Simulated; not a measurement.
# ZnSnSb2: a short molecular-dynamics run

A trajectory of ZnSnSb2, an element-swapped structure with 8 atoms that was not relaxed first: 30 steps of 0.5 fs under a Langevin thermostat at 900 K.

All numbers below are computed with an electronic-structure code (DFT PBE, plane waves, PAW, scalar-relativistic, no spin polarisation).

### 1 The structure to begin with

The cell holds 8 atoms (Sb4Sn2Zn2): a = 6.268 Å, b = 6.268 Å, c = 7.677 Å, α = 65.91°, β = 65.91°, γ = 90.00°.

Structure file:

```xyz
8
Lattice="0.0000 6.2681 0.0000 6.2681 0.0000 0.0000 3.1341 3.1341 -6.2681" Properties=species:S:1:pos:R:3 pbc="T T T"
Sn    3.1341    3.1341    0.0000
Sn    6.2681    3.1341   -3.1341
Sb    4.6196    4.7011   -4.7011
Sb    1.5670    4.7826   -1.5670
Sb    7.9166    7.8352   -4.7011
Sb    4.7011    1.4855   -1.5670
Zn    0.0000    0.0000    0.0000
Zn    3.1341    6.2681   -3.1341
```

### 2 The run

input.yaml

```yaml
crystal:
  lattice:
    - [0.0, 6.268124, 0.0]
    - [6.268124, 0.0, 0.0]
    - [3.134062, 3.134062, -6.268124]
  atoms:
    - { symbol: Sn, position: [0.5, 0.5, 0.0] }
    - { symbol: Sn, position: [0.25, 0.75, 0.5] }
    - { symbol: Sb, position: [0.375, 0.362, 0.75] }
    - { symbol: Sb, position: [0.638, 0.125, 0.25] }
    - { symbol: Sb, position: [0.875, 0.888, 0.75] }
    - { symbol: Sb, position: [0.112, 0.625, 0.25] }
    - { symbol: Zn, position: [0.0, 0.0, 0.0] }
    - { symbol: Zn, position: [0.75, 0.25, 0.5] }
kpoints:
  mp_grid: { grid: [3, 3, 3] }
magnetization:
  spin_polarized: false
scf:
  occupations: { method: gaussian, width: 0.1 }
hamiltonian:
  pseudopotentials: { kind: paw }
  xc: pbe
basis:
  ecutwfc: 420
md:
  timestep: 0.5
  n_steps: 30
  ensemble: nvt_langevin
  temperature: 900.0
  initial_velocities: maxwell_boltzmann
  seed: 165191
```

On the command line:

```console
$ dft run input.yaml --threads 2 --pin off --max-ram 2560MiB --backend cpu --events-out ev --progress --plain --runs-dir out
```

What it wrote (excerpt; [...] marks lines left out):

```text
Warning: md: disabling space-group detection — thermal motion breaks the input geometry's symmetry, so no spatial operation reduces the k-mesh or symmetrises the density; time reversal is kept, so that k and −k are solved as one point where they differ and the mesh holds both, and exact [...]
Warning: RAYON_NUM_THREADS=2 ignored (pool sized by the plan → 2); use --threads N
[...]
Pseudopotentials: kind: paw
Pseudopotential: Sn, paw, valence charge 14, recommended cutoff 420 eV (normal), Sn.paw
Pseudopotential: Sb, paw, valence charge 15, recommended cutoff 420 eV (normal), Sb.paw
Pseudopotential: Zn, paw, valence charge 12, recommended cutoff 420 eV (normal), Zn.paw
Functional definition: PBE
[...]
Crystal: 8 atoms, lattice volume = 246.271 Å³
Basis set: ecut = 420 eV, 4861 PW (Γ), exchange–correlation on 90×90×108 points (8 copies of the dense FFT grid, shifted against one another)
Bands: 68, of which v1, the nominal top of the filled ones, is band 56 counted from 1 (55 counted from 0)
Symmetry: 1 space group operations
k-points: 14 of 27 (time reversal used)
[...]
SCF iter   1: F=—  HF=-44624.590728 eV  |F-HF|=—  |Δ(HF+E_count)|=         —  Δρ=9.43e-4  dr2=2.38e-3  ethr=1.77e-3  ⟨swp⟩=7.6  Hψ=4023  notcnv=0  defer=4
[...]
md step     0: t =     0.00 fs  T =   787.5 K  F+E_penalty+E_count = -44624.58662269 eV  E_kin = 0.814338 eV  (9 SCF iters)
[...]
md step     7: t =     3.50 fs  T =   746.2 K  F+E_penalty+E_count = -44624.57953853 eV  E_kin = 0.771642 eV  (3 SCF iters)
[...]
md step    14: t =     7.00 fs  T =   690.2 K  F+E_penalty+E_count = -44624.56175623 eV  E_kin = 0.713718 eV  (3 SCF iters)
[...]
md step    21: t =    10.50 fs  T =   836.4 K  F+E_penalty+E_count = -44624.53691179 eV  E_kin = 0.864879 eV  (3 SCF iters)
[...]
md step    28: t =    14.00 fs  T =   807.3 K  F+E_penalty+E_count = -44624.50369848 eV  E_kin = 0.834824 eV  (3 SCF iters)
md step    29: t =    14.50 fs  T =   802.8 K  F+E_penalty+E_count = -44624.49807339 eV  E_kin = 0.830166 eV  (3 SCF iters)
[...]
md step    30: t =    15.00 fs  T =   847.3 K  F+E_penalty+E_count = -44624.49219413 eV  E_kin = 0.876172 eV  (6 SCF iters)
SCF converged after 6 iterations
Free energy (F): -44624.492194 eV
[...]
E sigma→0 (E₀):  -44624.490461 eV
Entropy (-TS):   -0.003467 eV (-0.433 meV/atom)
Fermi energy:    7.949972 eV
[...]
--- Forces (eV/Å), atoms counted from 1 ---
  atom   1  Sn    -0.57048481     0.01463208     0.31153486
  atom   2  Sn    -0.27940338     0.27782065     0.09258660
  atom   3  Sb    -0.02320733    -0.13469331    -0.32234169
  atom   4  Sb     0.23401375     0.45927093    -0.30205642
  atom   5  Sb     1.13958559    -0.31694803     0.29933583
  atom   6  Sb     0.19331361    -1.07016907    -0.35277026
  atom   7  Zn    -0.30304464     0.22111229     0.21500522
  atom   8  Zn    -0.39077190     0.54897084     0.05870631
[...]
--- MD trajectory: 30 steps, t = 0.0 → 15.0 fs ---
  final state: T = 847.3 K   F+E_penalty+E_count = -44624.49219413 eV   E_kin = 0.876172 eV
```

It took 3 min on 2 threads of an Arm CPU, shared host; peak memory 0.72 GiB.

### 3 The trajectory

The trajectory, every 2 steps (energies from step 0); msd is the mean square displacement from the start, the centre of mass held:

```csv
time (fs),T (K),potential energy change (meV/atom),msd Zn (Å²),msd Sb (Å²),msd Sn (Å²)
0.0,788,0.0,0.000,0.000,0.000
1.0,777,0.1,0.000,0.000,0.000
2.0,806,0.3,0.000,0.000,0.000
3.0,733,0.7,0.000,0.000,0.000
4.0,797,1.2,0.001,0.000,0.000
5.0,718,1.8,0.001,0.000,0.000
6.0,689,2.4,0.001,0.001,0.000
7.0,690,3.1,0.002,0.001,0.000
8.0,755,4.0,0.003,0.001,0.000
9.0,787,4.8,0.003,0.001,0.000
10.0,824,5.7,0.004,0.002,0.000
11.0,846,6.7,0.005,0.002,0.001
12.0,810,8.0,0.006,0.002,0.001
13.0,779,9.1,0.007,0.003,0.001
14.0,807,10.4,0.008,0.003,0.001
15.0,847,11.8,0.009,0.004,0.001
```

time (fs), T (K) and a bar:
```
      0.0        788 ################
      0.5        742 #########
      1.5        791 #################
      2.0        806 ###################
      2.5        774 ##############
      3.5        746 #########
      4.0        797 ##################
      4.5        735 ########
      5.0        718 #####
      6.0        689 
      6.5        727 ######
      7.0        690 
      8.0        755 ###########
      8.5        751 ##########
      9.0        787 ################
     10.0        824 ######################
     10.5        836 ########################
     11.0        846 ##########################
     11.5        873 ##############################
     12.5        809 ####################
     13.0        779 ###############
     13.5        819 #####################
     14.5        803 ###################
     15.0        847 ##########################
```

Pair distribution over the second half of the run:

```csv
r (Å),g Sn–Sb,g Sb–Zn
0.68,0.00,0.00
0.84,0.00,0.00
1.00,0.00,0.00
1.16,0.00,0.00
1.32,0.00,0.00
1.48,0.00,0.00
1.64,0.00,0.00
1.80,0.00,0.00
1.96,0.00,0.00
2.12,0.00,0.00
2.28,0.00,0.00
2.44,0.00,0.00
2.60,0.67,9.86
2.76,20.83,7.21
```

### 4 Positions and forces

Extended XYZ, with forces in eV/Å:

```xyz
8
Lattice="0.000 6.268 0.000 6.268 0.000 0.000 3.134 3.134 -6.268" Properties=species:S:1:pos:R:3:forces:R:3 pbc="T T T" time_fs=2.0 T=806 dE=0.0023
Sn    3.137    3.130    0.000   -0.098    0.039    0.040
Sn    6.270    3.131   -3.138   -0.012    0.055    0.005
Sb    4.610    4.701   -4.697   -0.675   -0.018   -0.049
Sb    1.565    4.784   -1.566    0.020    0.709   -0.004
Sb    7.915    7.839   -4.707    0.824   -0.061    0.052
Sb    4.704    1.494   -1.562    0.009   -0.848   -0.052
Zn    0.004   -0.003   -0.004   -0.021    0.021    0.014
Zn    3.143    6.255   -3.127   -0.047    0.104   -0.006
8
Lattice="0.000 6.268 0.000 6.268 0.000 0.000 3.134 3.134 -6.268" Properties=species:S:1:pos:R:3:forces:R:3 pbc="T T T" time_fs=4.0 T=797 dE=0.0092
Sn    3.139    3.127    0.000   -0.191    0.061    0.083
Sn    6.271    3.129   -3.143   -0.031    0.106    0.014
Sb    4.600    4.701   -4.694   -0.577   -0.036   -0.099
Sb    1.562    4.785   -1.565    0.038    0.662   -0.018
Sb    7.912    7.841   -4.712    0.882   -0.114    0.097
Sb    4.706    1.502   -1.557    0.021   -0.920   -0.103
Zn    0.007   -0.006   -0.009   -0.045    0.040    0.030
Zn    3.152    6.242   -3.120   -0.096    0.200   -0.004
8
Lattice="0.000 6.268 0.000 6.268 0.000 0.000 3.134 3.134 -6.268" Properties=species:S:1:pos:R:3:forces:R:3 pbc="T T T" time_fs=5.5 T=680 dE=0.0168
Sn    3.141    3.126    0.000   -0.259    0.070    0.116
Sn    6.273    3.127   -3.147   -0.052    0.135    0.022
Sb    4.592    4.701   -4.693   -0.502   -0.050   -0.132
Sb    1.560    4.785   -1.564    0.055    0.637   -0.038
Sb    7.911    7.842   -4.716    0.922   -0.143    0.132
Sb    4.708    1.507   -1.553    0.036   -0.965   -0.148
Zn    0.011   -0.008   -0.013   -0.067    0.052    0.045
Zn    3.159    6.233   -3.114   -0.133    0.264    0.003
8
Lattice="0.000 6.268 0.000 6.268 0.000 0.000 3.134 3.134 -6.268" Properties=species:S:1:pos:R:3:forces:R:3 pbc="T T T" time_fs=7.5 T=735 dE=0.0281
Sn    3.142    3.124    0.000   -0.331    0.073    0.164
Sn    6.274    3.126   -3.152   -0.083    0.162    0.031
Sb    4.581    4.699   -4.691   -0.405   -0.059   -0.166
Sb    1.558    4.784   -1.563    0.081    0.609   -0.078
Sb    7.910    7.845   -4.723    0.964   -0.180    0.174
Sb    4.710    1.514   -1.548    0.062   -1.014   -0.203
Zn    0.017   -0.012   -0.019   -0.108    0.073    0.064
Zn    3.168    6.224   -3.108   -0.180    0.335    0.013
8
Lattice="0.000 6.268 0.000 6.268 0.000 0.000 3.134 3.134 -6.268" Properties=species:S:1:pos:R:3:forces:R:3 pbc="T T T" time_fs=9.5 T=794 dE=0.0422
Sn    3.142    3.122   -0.001   -0.409    0.076    0.215
Sn    6.276    3.125   -3.158   -0.117    0.188    0.047
Sb    4.569    4.698   -4.689   -0.309   -0.075   -0.214
Sb    1.556    4.783   -1.561    0.117    0.574   -0.129
Sb    7.909    7.848   -4.731    1.004   -0.213    0.214
Sb    4.711    1.519   -1.543    0.101   -1.052   -0.258
Zn    0.024   -0.016   -0.028   -0.153    0.106    0.099
Zn    3.178    6.217   -3.101   -0.236    0.397    0.026
8
Lattice="0.000 6.268 0.000 6.268 0.000 0.000 3.134 3.134 -6.268" Properties=species:S:1:pos:R:3:forces:R:3 pbc="T T T" time_fs=11.0 T=846 dE=0.0540
Sn    3.142    3.122   -0.001   -0.465    0.069    0.251
Sn    6.279    3.125   -3.162   -0.155    0.216    0.058
Sb    4.559    4.697   -4.688   -0.226   -0.092   -0.248
Sb    1.555    4.784   -1.560    0.146    0.542   -0.173
Sb    7.908    7.850   -4.737    1.037   -0.240    0.239
Sb    4.712    1.523   -1.540    0.132   -1.073   -0.291
Zn    0.029   -0.021   -0.035   -0.191    0.137    0.128
Zn    3.186    6.213   -3.095   -0.278    0.441    0.036
8
Lattice="0.000 6.268 0.000 6.268 0.000 0.000 3.134 3.134 -6.268" Properties=species:S:1:pos:R:3:forces:R:3 pbc="T T T" time_fs=13.0 T=779 dE=0.0730
Sn    3.141    3.121   -0.001   -0.529    0.045    0.288
Sn    6.283    3.123   -3.167   -0.210    0.244    0.079
Sb    4.546    4.693   -4.686   -0.124   -0.106   -0.288
Sb    1.553    4.784   -1.558    0.185    0.498   -0.237
Sb    7.905    7.853   -4.745    1.090   -0.275    0.275
Sb    4.711    1.526   -1.536    0.171   -1.078   -0.329
Zn    0.035   -0.026   -0.044   -0.248    0.176    0.169
Zn    3.197    6.205   -3.088   -0.335    0.497    0.043
8
Lattice="0.000 6.268 0.000 6.268 0.000 0.000 3.134 3.134 -6.268" Properties=species:S:1:pos:R:3:forces:R:3 pbc="T T T" time_fs=15.0 T=847 dE=0.0944
Sn    3.139    3.121    0.000   -0.570    0.015    0.312
Sn    6.287    3.122   -3.171   -0.279    0.278    0.093
Sb    4.534    4.690   -4.686   -0.023   -0.135   -0.322
Sb    1.551    4.785   -1.556    0.234    0.459   -0.302
Sb    7.903    7.857   -4.753    1.140   -0.317    0.299
Sb    4.712    1.528   -1.535    0.193   -1.070   -0.353
Zn    0.041   -0.032   -0.055   -0.303    0.221    0.215
Zn    3.208    6.197   -3.082   -0.391    0.549    0.059
```

### 5 Summary of results

```
                             quantity                            value
                               length               30 steps of 0.5 fs
     temperature, first and last step                    788 and 847 K
             temperature, second half    mean 805 K, from 735 to 873 K
        potential energy, second half       +7 meV/atom from the start
mean square displacement, second half  Zn 0.005, Sb 0.002, Sn 0.001 Å²
```

In words: Against a set 900 K the second half averages 805 K with a spread of 36 K (in equilibrium 8 atoms would scatter by about 260 K, over a far longer run). The farthest move is 0.12 Å, against a mean nearest distance of 2.7 Å at the start: no atom has changed site so far. A run of 15 fs with 8 atoms shows the motion but fixes no equilibrium value.
